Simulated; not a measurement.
An input:

```yaml
crystal:
  lattice:
    - [6.2616043971, 0.0, 0.0]
    - [0.0, 6.2616043971, 0.0]
    - [0.0, 0.0, 6.2616043971]
  atoms:
    - { symbol: Lu, position: [1.0, 0.0, 1.0] }
    - { symbol: Lu, position: [0.5, 0.5, 0.5] }
    - { symbol: Lu, position: [0.25, 1.0, 0.5] }
    - { symbol: Lu, position: [0.75, 1.0, 0.5] }
    - { symbol: Lu, position: [0.5, 0.25, 1.0] }
    - { symbol: Lu, position: [0.5, 0.75, 1.0] }
    - { symbol: Lu, position: [0.0, 0.5, 0.25] }
    - { symbol: Lu, position: [0.0, 0.5, 0.75] }
hamiltonian:
  xc: pbe
  pseudopotentials:
    kind: paw
    paw:
      Lu: "pseudopotentials/Lu.paw"
basis:
  ecutwfc: 420
  fft_grid_basis: typed
kpoints:
  mp_grid: { grid: [6, 6, 6], shift: [0, 0, 0] }
magnetization:
  spin_polarized: false
scf:
  occupations: { method: fermi_dirac, width: 0.1 }
```

and its output:

```
Engine: dft, x86_64-unknown-linux-gnu
Pseudopotentials: kind: paw
Pseudopotential: Lu, paw, valence charge 25, recommended cutoff 420 eV (normal) 
Functional definition: PBE
  parameter kappa = 0.804
  parameter beta = 0.06672455060314922
  exchange = pbe_x(kappa = kappa, mu = beta*pi^2/3)
  correlation = pbe_c(beta = beta)
Crystal: 8 atoms, lattice volume = 245.503 Å³
Basis set: ecut = 420 eV, 4801 PW (Γ)
Bands: 120, of which v1, the nominal top of the filled ones, is band 100 counted from 1 (99 counted from 0)
Symmetry: 48 space group operations
Space group: Pm-3n (ITA 223), of the structure as read, at distance tolerance 6.3e-5 Å
k-points: 20 of 216
Non-local potential: Lu, projectors of the file, l = 0: 3, l = 1: 2, l = 2: 2, l = 3: 3
PAW form: soft (Blöchl's): semilocal exchange-correlation on the pseudo side does not see the compensation charge
PAW one-centre angular grid: Lu, 590 points (default); XC on 64 Gauss nodes
Initial density: superposition of atomic densities (neutral atoms: chi_scale 0, normalization atom), corrected by the library's trained network
Initial wavefunctions: pseudopotential atomic-orbital guess
Functional: x = pbe(κ = 0.804, μ = 0.2195149727645171), c = pbe(β = 0.06672455060314922)
SCF iter   1: F=—  HF=-117857.495620 eV  |F-HF|=—  |Δ(HF+E_count)|=         —  Δρ=3.01e-3  dr2=3.58e-2  ethr=1.77e-3  ⟨swp⟩=6.3  Hψ=8866  notcnv=0  defer=6
SCF iter   2: F=—  HF=-117857.470403 eV  |F-HF|=—  |Δ(HF+E_count)|=   2.52e-2  Δρ=2.26e-3  dr2=1.61e-2  ethr=1.79e-5  ⟨swp⟩=3.2  Hψ=6413  notcnv=0  defer=11
SCF iter   3: F=—  HF=-117857.459302 eV  |F-HF|=—  |Δ(HF+E_count)|=   1.11e-2  Δρ=1.51e-3  dr2=8.87e-3  ethr=8.07e-6  ⟨swp⟩=3.0  Hψ=5568  notcnv=0  defer=11
SCF iter   4: F=—  HF=-117857.458092 eV  |F-HF|=—  |Δ(HF+E_count)|=   1.21e-3  Δρ=4.94e-4  dr2=4.06e-4  ethr=4.43e-6  ⟨swp⟩=2.0  Hψ=3852  notcnv=0  defer=12
SCF iter   5: F=—  HF=-117857.457657 eV  |F-HF|=—  |Δ(HF+E_count)|=   4.35e-4  Δρ=2.59e-4  dr2=1.02e-4  ethr=2.03e-7  ⟨swp⟩=3.1  Hψ=5064  notcnv=0  defer=12
SCF iter   6: F=—  HF=-117857.457530 eV  |F-HF|=—  |Δ(HF+E_count)|=   1.27e-4  Δρ=1.21e-4  dr2=2.37e-5  ethr=5.11e-8  ⟨swp⟩=3.0  Hψ=5712  notcnv=0  defer=11
SCF iter   7: F=—  HF=-117857.457293 eV  |F-HF|=—  |Δ(HF+E_count)|=   2.38e-4  Δρ=3.66e-5  dr2=3.13e-6  ethr=1.18e-8  ⟨swp⟩=3.1  Hψ=5635  notcnv=0  defer=14
SCF iter   8: F=—  HF=-117857.457294 eV  |F-HF|=—  |Δ(HF+E_count)|=   1.32e-6  Δρ=1.80e-5  dr2=6.30e-7  ethr=1.56e-9  ⟨swp⟩=3.4  Hψ=5956  notcnv=0  defer=14
SCF iter   9: F=—  HF=-117857.457292 eV  |F-HF|=—  |Δ(HF+E_count)|=   1.78e-6  Δρ=7.55e-6  dr2=1.29e-7  ethr=3.15e-10  ⟨swp⟩=3.5  Hψ=5891  notcnv=0  defer=14
SCF iter  10: F=-117857.457292 eV  HF=-117857.457292 eV  |F-HF|=3.83e-8  |Δ(HF+E_count)|=   2.51e-7  Δρ=2.40e-6  dr2=1.35e-8  ethr=5.00e-11  ⟨swp⟩=5.0  Hψ=8382  notcnv=0
SCF 1 converged in 10 iterations: F = -117857.457292 eV  dr2 = 1.35e-8
SCF converged after 10 iterations
Free energy (F): -117857.457292 eV
Harris-Foulkes:  -117857.457292 eV  (|F-HF|=3.83e-8)
Internal energy: -117856.748999 eV  (E = F + TS)
E sigma→0 (E₀):  -117857.103145 eV
Entropy (-TS):   -0.708293 eV (-88.537 meV/atom)
Fermi energy:    13.032995 eV
--- Per-component energies (eV) ---
  E_band       = -210.899342
  E_kinetic    = 3336.247857
  E_local      = -54954.858772  (includes V_loc(G=0)·N_el)
  E_nonlocal   = 4614.032615
  E_hartree    = 23015.622810
  E_xc         = -1738.255210
  E_vxc        = -2056.527791  (∫ρ·V_xc dr)
  E_paw        = -58994.393403  (= ΣΔE_a)
  E_vpaw       = 2818.956522  (= ΣTr[D̂ρ^β])
  E_aug_tail   = 0.000297  (compensation charges beyond the density's cutoff)
  E_ewald      = -33135.145193
  E_smearing   = -0.708293  (= −TS)
  E_closure    = -0.000000  (closes the sum)
  Σ components = -117857.457292   (vs F -117857.457292, Δ=0.00e0)
```

Run time: the run behind this (8 atoms in its input) took 30 s of wall time on 2 threads (processor not recorded). The program was a development build.
